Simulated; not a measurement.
All numbers below come from DFT PBE, scalar-relativistic, plane waves, PAW. All cells share a 420 eV cutoff and Γ-centred k meshes spaced at most about 0.3 Å⁻¹ (about 0.25 or finer for metals, 2π included). No spin polarisation in the final relaxations.

These are static total energies at zero pressure. All come from trial cells, and lower structures may exist.

**Question.** Which of these relaxed structures of Ga2AsN is the lowest in energy?
A.

```
Ga As N
1.0
     1.81571    1.04830    6.08805
    -1.81571    1.04830    6.08805
     0.00000   -2.09660    6.08805
Ga As N
2 1 1
Direct
  0.98659 0.98659 0.98659
  0.51649 0.51649 0.51649
  0.12279 0.12279 0.12279
  0.62413 0.62413 0.62413
```

B.

```
Ga As N
1.0
     3.63997    0.00000    0.00000
     0.00000    3.63997    0.00000
     0.00000    0.00000    5.15860
Ga As N
2 1 1
Direct
  0.00000 0.50000 0.19800
  0.50000 0.00000 0.80200
  0.50000 0.50000 0.50000
  0.00000 0.00000 0.00000
```

**Answer.** B. It has As and N ordered on zinc blende sites, space group P-4m2 (No. 115); the next, A, with As and N ordered on zinc blende sites, space group R3m (No. 160), lies 34 meV/atom higher. Counting As or N atoms around Ga (for each partner element, those within 1.25 times its shortest distance or 1.15 times the sum of covalent radii, where it is the nearest in units of that sum or under 1.3), the lowest and the next both have Ga 4.

Cells relaxed within their symmetry can be saddle points. Some structure types and database cells were kept out of the candidates from the start, so a known form may be missing.

Time and hardware: of two of the runs behind this (PBE cell relaxation; inputs of 4 atoms), the shorter took 68 s of wall time and the longer 96 s, on one thread of Intel Xeon Platinum 8488C (Sapphire Rapids). Launch command: `dft run input.yaml --threads 1 --pin off --max-ram 2560MiB --backend cpu --events-out ev --progress --plain --runs-dir out`. The hosts were shared, and the program was a development build.
